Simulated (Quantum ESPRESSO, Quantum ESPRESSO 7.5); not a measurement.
# H on fcc sites of Ni(111), stepped through the coverage

Aim: how the results for H on fcc sites of Ni(111) change with the coverage.

Calculated with Quantum ESPRESSO 7.5; plane-wave DFT, PBE, GBRV ultrasoft pseudopotentials.

### Step 1. The starting structure

Symmetry: Fm-3m, No. 225, cubic system. Conventional cell: a = 3.520 Å, b = 3.520 Å, c = 3.520 Å, α = 90.00°, β = 90.00°, γ = 90.00°. Nearest to Ni lie 12 Ni at 2.49 Å.

Set-up: Slabs of 3 layers, covered on the upper face; adsorbates and the top layer relax in a periodic cell, the rest is held (the clean slab relaxes both outer layers); a run under open boundaries (ESM, bc1) gives both vacuum levels. Cells of one to 6 surface sites carry the coverages, on meshes of like density; cold smearing of 0.02 Ry. The slabs take the lattice constants of the bulk relaxed by the same program.

Members 0.25, 0.3333, 0.5 and 0.6667 took the same steps and show in the table alone.

### Step 2. Variable-cell relaxation of the reference

The bulk crystal is relaxed in cell and atoms; the members are built on its lattice constants.

Input file ref.vc.in:

```
&control
  prefix = 'ref.vc'
  outdir = './out'
  pseudo_dir = './pseudo'
  nstep = 40
  forc_conv_thr = 0.0003
  calculation = 'vc-relax'
/
&system
  ibrav = 0
  nat = 1
  ntyp = 1
  ecutwfc = 50
  ecutrho = 250
  occupations = 'smearing'
  smearing = 'mv'
  degauss = 0.02
  nspin = 2
  starting_magnetization(1) = 0.12
/
&electrons
  conv_thr = 1e-09
  mixing_beta = 0.4
  electron_maxstep = 120
/
&ions
/
&cell
  press_conv_thr = 0.3
/
ATOMIC_SPECIES
  Ni  58.6934  ni_pbe_v1.4.uspp.F.UPF
CELL_PARAMETERS angstrom
  0.00000000000000 1.76000000000000 1.76000000000000
  1.76000000000000 0.00000000000000 1.76000000000000
  1.76000000000000 1.76000000000000 0.00000000000000
ATOMIC_POSITIONS crystal
  Ni  0.000000000000 0.000000000000 0.000000000000
K_POINTS automatic
  20 20 20 0 0 0
```

On the command line:

```sh
> OMP_NUM_THREADS=1 mpirun -n 16 pw.x -nk 16 -in ref.vc.in > ref.vc.out
```

What it wrote:

```text
Program PWSCF v.7.5 starts
[citation notice left out]

     Parallel version (MPI & OpenMP), running on      16 processor cores
     Number of MPI processes:                16
     Threads/MPI process:                     1

     MPI processes distributed on     1 nodes
[...]
Current dimensions of program PWSCF are:
     Max number of different atomic species (ntypx) = 10
     Max number of k-points (npk) =  40000
     Max angular momentum in pseudopotentials (lmaxx) =  4
     Message from routine setup:
     using ibrav=0 with symmetry is DISCOURAGED, use correct ibrav instead

     K-points division:     npool     =      16
     Subspace diagonalization in iterative solution of the eigenvalue problem:
     a serial algorithm will be used

     G-vector sticks info
     --------------------
     sticks:   dense  smooth     PW     G-vecs:    dense   smooth      PW
     Sum         379     313    109                 4957     3527     725

     Using Slab Decomposition

     bravais-lattice index     =            0
     lattice parameter (alat)  =       4.7036  a.u.
     unit-cell volume          =      73.5808 (a.u.)^3
     number of atoms/cell      =            1
     number of atomic types    =            1
     number of electrons       =        18.00
     number of Kohn-Sham states=           13
     kinetic-energy cutoff     =      50.0000  Ry
     charge density cutoff     =     250.0000  Ry
     scf convergence threshold =      1.0E-09
     mixing beta               =       0.4000
     number of iterations used =            8  plain     mixing
     energy convergence thresh.=      1.0E-04
     force convergence thresh. =      3.0E-04
     press convergence thresh. =      3.0E-01
     Exchange-correlation=  SLA  PW   PBX  PBC
                           (   1   4   3   4   0   0   0)
     nstep                     =           40

     celldm(1)=   4.703558  celldm(2)=   0.000000  celldm(3)=   0.000000
     celldm(4)=   0.000000  celldm(5)=   0.000000  celldm(6)=   0.000000

     crystal axes: (cart. coord. in units of alat)
               a(1) = (   0.000000   0.707107   0.707107 )
               a(2) = (   0.707107   0.000000   0.707107 )
               a(3) = (   0.707107   0.707107   0.000000 )

     reciprocal axes: (cart. coord. in units 2 pi/alat)
               b(1) = ( -0.707107  0.707107  0.707107 )
               b(2) = (  0.707107 -0.707107  0.707107 )
               b(3) = (  0.707107  0.707107 -0.707107 )

     PseudoPot. # 1 for Ni read from file:
     ./pseudo/ni_pbe_v1.4.uspp.F.UPF
     Pseudo is Ultrasoft + core correction, Zval = 18.0
     Generated by new atomic code, or converted to UPF format
     Using radial grid of  865 points,  6 beta functions with:
                l(1) =   0
                l(2) =   0
                l(3) =   1
                l(4) =   1
                l(5) =   2
                l(6) =   2
     Q(r) pseudized with 10 coefficients,  rinner =    0.980   0.980   0.980
                                                       0.980   0.980

     atomic species   valence    mass     pseudopotential
     Ni               18.00    58.69340     Ni( 1.00)

     Starting magnetic structure
     atomic species   magnetization
     Ni              0.120

     48 Sym. Ops., with inversion, found

   Cartesian axes

     site n.     atom                  positions (alat units)
         1        Ni     tau(   1) = (   0.0000000   0.0000000   0.0000000  )

     number of k points=   256  Marzari-Vanderbilt smearing, width (Ry)=  0.0200

     Number of k-points >= 100: set verbosity='high' to print them.

     Dense  grid:     4957 G-vectors     FFT dimensions: (  24,  24,  24)

     Smooth grid:     3527 G-vectors     FFT dimensions: (  24,  24,  24)

     Estimated max dynamical RAM per process >      11.60 MB

     Estimated total dynamical RAM >     149.32 MB

     Check: negative core charge=   -0.000014
     Generating pointlists ...
     new r_m :   0.4125 (alat units)  1.9402 (a.u.) for type    1

     Initial potential from superposition of free atoms

     starting charge      16.0000, renormalised to      18.0000
     Starting wfcs are   13 randomized atomic wfcs

     total cpu time spent up to now is        0.4 secs

     per-process dynamical memory:    14.3 Mb

     Self-consistent Calculation

     iteration #  1     ecut=    50.00 Ry     beta= 0.40
     Davidson diagonalization with overlap
     ethr =  1.00E-02,  avg # of iterations =  4.4

     total cpu time spent up to now is        0.9 secs

     total energy              =    -333.32509282 Ry
     estimated scf accuracy    <      31.46258250 Ry

     total magnetization       =     0.43 Bohr mag/cell
     absolute magnetization    =     0.48 Bohr mag/cell

     iteration #  2     ecut=    50.00 Ry     beta= 0.40
[...]
total energy              =    -341.72356782 Ry
     estimated scf accuracy    <       9.94481845 Ry

     total magnetization       =    -0.00 Bohr mag/cell
     absolute magnetization    =     0.12 Bohr mag/cell

     iteration #  3     ecut=    50.00 Ry     beta= 0.40
[...]
total energy              =    -343.27478474 Ry
     estimated scf accuracy    <       0.02268052 Ry

     total magnetization       =     0.80 Bohr mag/cell
     absolute magnetization    =     0.90 Bohr mag/cell

     iteration #  4     ecut=    50.00 Ry     beta= 0.40
[...]
total energy              =    -343.27954254 Ry
     estimated scf accuracy    <       0.00335479 Ry

     total magnetization       =     0.72 Bohr mag/cell
     absolute magnetization    =     0.83 Bohr mag/cell

     iteration #  5     ecut=    50.00 Ry     beta= 0.40
[...]
total energy              =    -343.27979106 Ry
     estimated scf accuracy    <       0.00183913 Ry

     total magnetization       =     0.68 Bohr mag/cell
     absolute magnetization    =     0.79 Bohr mag/cell

     iteration #  6     ecut=    50.00 Ry     beta= 0.40
[...]
total energy              =    -343.28020583 Ry
     estimated scf accuracy    <       0.00043315 Ry

     total magnetization       =     0.67 Bohr mag/cell
     absolute magnetization    =     0.78 Bohr mag/cell

     iteration #  7     ecut=    50.00 Ry     beta= 0.40
[...]
smearing contrib. (-TS)   =      -0.00014382 Ry
     internal energy E=F+TS    =    -343.28016481 Ry

     The total energy is F=E-TS. E is the sum of the following terms:
     one-electron contribution =    -191.71299352 Ry
     hartree contribution      =     107.47451111 Ry
     xc contribution           =     -35.56510811 Ry
     ewald contribution        =    -223.47657430 Ry

     total magnetization       =     0.67 Bohr mag/cell
     absolute magnetization    =     0.77 Bohr mag/cell

     convergence has been achieved in   4 iterations

     Forces acting on atoms (cartesian axes, Ry/au):

     atom    1 type  1   force =     0.00000000    0.00000000    0.00000000

     Total force =     0.000000     Total SCF correction =     0.000000

     Computing stress (Cartesian axis) and pressure

          total   stress  (Ry/bohr**3)                   (kbar)     P=       -0.03
  -0.00000022  -0.00000000   0.00000000           -0.03       -0.00        0.00
  -0.00000000  -0.00000022  -0.00000000           -0.00       -0.03       -0.00
   0.00000000  -0.00000000  -0.00000022            0.00       -0.00       -0.03

     Energy error            =      1.2E-06 Ry
     Gradient error          =      0.0E+00 Ry/Bohr
     Cell gradient error     =      3.3E-02 kbar

     bfgs converged in   2 scf cycles and   1 bfgs steps
     (criteria: energy <  1.0E-04 Ry, force <  3.0E-04 Ry/Bohr, cell <  3.0E-01 kbar)

     End of BFGS Geometry Optimization

     Final enthalpy           =    -343.2803086326 Ry

     File ./out/ref.vc.bfgs deleted, as requested
Begin final coordinates
     new unit-cell volume =     73.42735 a.u.^3 (    10.88081 Ang^3 )
     density =      8.95730 g/cm^3

CELL_PARAMETERS (angstrom)
  -0.000000000   1.758775542   1.758775542
   1.758775542  -0.000000000   1.758775542
   1.758775542   1.758775542  -0.000000000

ATOMIC_POSITIONS (crystal)
Ni               0.0000000000        0.0000000000        0.0000000000
End final coordinates

[...]
Final scf calculation at the relaxed structure.
     The G-vectors are recalculated for the final unit cell
     Results may differ from those at the preceding step.

     G-vector sticks info
     --------------------
     sticks:   dense  smooth     PW     G-vecs:    dense   smooth      PW
     Sum         379     301    109                 4909     3479     725

     Using Slab Decomposition

     bravais-lattice index     =            0
     lattice parameter (alat)  =       4.7036  a.u.
     unit-cell volume          =      73.4273 (a.u.)^3
     number of atoms/cell      =            1
     number of atomic types    =            1
     number of electrons       =        18.00
     number of Kohn-Sham states=           13
     kinetic-energy cutoff     =      50.0000  Ry
     charge density cutoff     =     250.0000  Ry
     scf convergence threshold =      1.0E-09
     mixing beta               =       0.4000
     number of iterations used =            8  plain     mixing
     press convergence thresh. =      3.0E-01
     Exchange-correlation=  SLA  PW   PBX  PBC
                           (   1   4   3   4   0   0   0)

     celldm(1)=   4.703558  celldm(2)=   0.000000  celldm(3)=   0.000000
     celldm(4)=   0.000000  celldm(5)=   0.000000  celldm(6)=   0.000000

     crystal axes: (cart. coord. in units of alat)
               a(1) = (  -0.000000   0.706615   0.706615 )
               a(2) = (   0.706615  -0.000000   0.706615 )
               a(3) = (   0.706615   0.706615  -0.000000 )

     reciprocal axes: (cart. coord. in units 2 pi/alat)
               b(1) = ( -0.707599  0.707599  0.707599 )
               b(2) = (  0.707599 -0.707599  0.707599 )
               b(3) = (  0.707599  0.707599 -0.707599 )

     PseudoPot. # 1 for Ni read from file:
     ./pseudo/ni_pbe_v1.4.uspp.F.UPF
     Pseudo is Ultrasoft + core correction, Zval = 18.0
     Generated by new atomic code, or converted to UPF format
     Using radial grid of  865 points,  6 beta functions with:
                l(1) =   0
                l(2) =   0
                l(3) =   1
                l(4) =   1
                l(5) =   2
                l(6) =   2
     Q(r) pseudized with 10 coefficients,  rinner =    0.980   0.980   0.980
                                                       0.980   0.980

     atomic species   valence    mass     pseudopotential
     Ni               18.00    58.69340     Ni( 1.00)

     Starting magnetic structure
     atomic species   magnetization
     Ni              0.043

     48 Sym. Ops., with inversion, found

   Cartesian axes

     site n.     atom                  positions (alat units)
         1        Ni     tau(   1) = (   0.0000000   0.0000000   0.0000000  )

     number of k points=   256  Marzari-Vanderbilt smearing, width (Ry)=  0.0200

     Number of k-points >= 100: set verbosity='high' to print them.

     Dense  grid:     4909 G-vectors     FFT dimensions: (  24,  24,  24)

     Smooth grid:     3479 G-vectors     FFT dimensions: (  24,  24,  24)

     Estimated max dynamical RAM per process >      11.59 MB

     Estimated total dynamical RAM >     149.45 MB

     Check: negative core charge=   -0.000014
     Generating pointlists ...

     Initial potential from superposition of free atoms

     starting charge      16.0000, renormalised to      18.0000
     Starting wfcs are   13 randomized atomic wfcs

     total cpu time spent up to now is        6.0 secs

     per-process dynamical memory:    15.5 Mb

     Self-consistent Calculation

     iteration #  1     ecut=    50.00 Ry     beta= 0.40
     Davidson diagonalization with overlap
     ethr =  1.00E-06,  avg # of iterations = 11.8

     total cpu time spent up to now is        7.0 secs

     total energy              =    -333.19117771 Ry
     estimated scf accuracy    <      31.59498000 Ry

     total magnetization       =     0.15 Bohr mag/cell
     absolute magnetization    =     0.17 Bohr mag/cell

[...]
iteration # 12     ecut=    50.00 Ry     beta= 0.40
[...]
Magnetic moment per site  (integrated on atomic sphere of radius R)
     atom   1 (R=0.412)  charge= 16.7047  magn=  0.7125

[...]
End of self-consistent calculation

     Number of k-points >= 100: set verbosity='high' to print the bands.

     the Fermi energy is    17.9014 ev

!    total energy              =    -343.28030777 Ry
     estimated scf accuracy    <          1.1E-11 Ry
     smearing contrib. (-TS)   =      -0.00014335 Ry
     internal energy E=F+TS    =    -343.28016442 Ry

     The total energy is F=E-TS. E is the sum of the following terms:
     one-electron contribution =    -191.71323604 Ry
     hartree contribution      =     107.47478629 Ry
     xc contribution           =     -35.56514037 Ry
     ewald contribution        =    -223.47657430 Ry

     total magnetization       =     0.67 Bohr mag/cell
     absolute magnetization    =     0.77 Bohr mag/cell

     convergence has been achieved in  12 iterations

     Forces acting on atoms (cartesian axes, Ry/au):

     atom    1 type  1   force =     0.00000000    0.00000000    0.00000000

     Total force =     0.000000     Total SCF correction =     0.000000

     Computing stress (Cartesian axis) and pressure

          total   stress  (Ry/bohr**3)                   (kbar)     P=        0.87
   0.00000592  -0.00000000  -0.00000000            0.87       -0.00       -0.00
  -0.00000000   0.00000592   0.00000000           -0.00        0.87        0.00
   0.00000000   0.00000000   0.00000592            0.00        0.00        0.87

[...]
=------------------------------------------------------------------------------=
   JOB DONE.
=------------------------------------------------------------------------------=
```

Wall time 11 s (16 MPI ranks of Arm Neoverse V2, shared host); peak memory 0.79 GiB; 2.9 min of CPU time.

Little changed from the start: no atom moved by 0.005 Å and no cell edge by 0.1 %.

 The last row is no step: it is a fresh SCF in the final cell with a new plane-wave basis, +0 meV from the row before.

This step gave:

```
free energy            : -4670.5665 eV
Fermi energy           : 17.90 eV
magnetization          : 0.67 μB
absolute magnetization : 0.77 μB
site moments           : 0.7125 μB
```

(Part 1 of 10 ends here.)

[Logs are printed without paths, hosts, clocks, repeated set-up lines and the standing remarks that a program may print on its own settings, such as how far it seeks lower states.]

[Hosts, paths, dates, database ids (printed as entryN), source tags and the programs' standing remarks are cut or masked in the printed files.]

[Maps of the electrostatic potential energy from the unnamed code leave out the sawtooth potential of an applied field or a dipole correction, so their vacuum need not be flat; planar profiles and work functions include it.]
